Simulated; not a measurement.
All numbers below come from DFT PBE, scalar-relativistic, plane waves, PAW, and for the lanthanide a 4f-in-core norm-conserving potential. All cells share a 690 eV cutoff and Γ-centred k meshes spaced about 0.3 Å⁻¹ or finer (0.25 for metals, 2π included). No spin polarisation.

These are static total energies at zero pressure.

Two forms of Ho2Te3 were relaxed alike.

A. Space group P-62m (No. 189), hexagonal, a = 7.405 Å, c = 3.923 Å. Ho is surrounded by 6 Te at 3.08 Å; Te is surrounded by 4 Ho at 3.08 Å.

B. Space group P-4m2 (No. 115), tetragonal, a = 4.218 Å, c = 8.740 Å. Ho has 7 Te at 3.10–3.24 Å; Te on a site of symmetry 2mm has 5 Ho at 3.13–3.24 Å; Te on a site of symmetry -4m2 has 4 Ho at 3.10 Å.

Question: Which would you expect to be lower, and how large is the difference?

Answer: B is lower, by 93 meV/atom. A has space group P-62m (No. 189), 37.3 Å³/atom and a gap of 0.75 eV on its mesh; B has space group P-4m2 (No. 115), 31.1 Å³/atom and no gap. Counting Te atoms around Ho (those within 1.25 times the shortest such distance or 1.15 times the sum of covalent radii, 1.27 where that leaves under three), A has Ho 6 and B has Ho 7. The denser one is the lower, and pressure would at first widen the difference. Both come from trial cells of a structure search.

These runs have no spin–orbit coupling, which can matter for Te. Kohn–Sham gaps at this level usually fall short of measured ones. The missing spin–orbit coupling can work the other way here. The zero gap of P-4m2 may come from the functional, which often closes small gaps, or the cell may be a true semimetal. With atoms moved at random, A ended within 5 meV/atom of its own energy, in a cell of lower symmetry. Other cells relaxed within their symmetry can be saddle points.

The lanthanide is trivalent by construction, without f bands, f moments or other valences.

Wall times, where recorded: PBE cell relaxation (2 runs, 5 atoms), 2.9 to 3.1 min each on one thread; PBE phonon run, 12 min on 3 threads. They ran on Intel Xeon Platinum 8375C (Ice Lake). Launch command of the longest: `dft run input.yaml --threads 3 --pin off --max-ram 8448MiB --backend cpu --events-out ev --progress --plain --runs-dir out`. The times give a sense of scale, and aren't a controlled comparison. The hosts were shared, so the times are rough. The program was a development build.
